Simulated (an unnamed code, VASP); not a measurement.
Pd in VASP and in the unnamed code

```
CELL_PARAMETERS angstrom
1.38127 0.79748 2.25184
-1.38127 0.79748 2.25184
0.00000 -1.59496 2.25184
ATOMIC_POSITIONS crystal
Pd 0.00000 0.00000 0.00000
```

Alike in both runs: functional r2SCAN; k mesh 9 × 9 × 9; occupations gaussian, width 0.1 eV; no spin polarisation.

The unnamed code relaxed the structure, and its values are those at the end. VASP's run is a single point on that final structure, the one shown.

|  | VASP | unnamed code |
| --- | --- | --- |
| version | VASP 6.6.1 | unnamed code |
| potentials or method | VASP PAW PBE potentials, release 64 (Pd) | scalar-relativistic, plane waves, PAW |
| plane-wave cutoff (eV) | 520 | 500 |
| valence electrons in the cell | 10 | 18 |

The unnamed code gave:

* gap on the k mesh at the Fermi level (eV): none
* pressure (GPa): 0.0

**Question.** What did VASP give for the same quantities?

**Answer.** gap on the k mesh at the Fermi level (eV): none; pressure (GPa): 0.6.

A gap of «none» marks a metal or a gap that the smearing closes. The two sets of potentials don't hold the same shells in valence.

Caveats: the PAW data sets were made with another functional, which shifts forces and pressure a little (VASP).
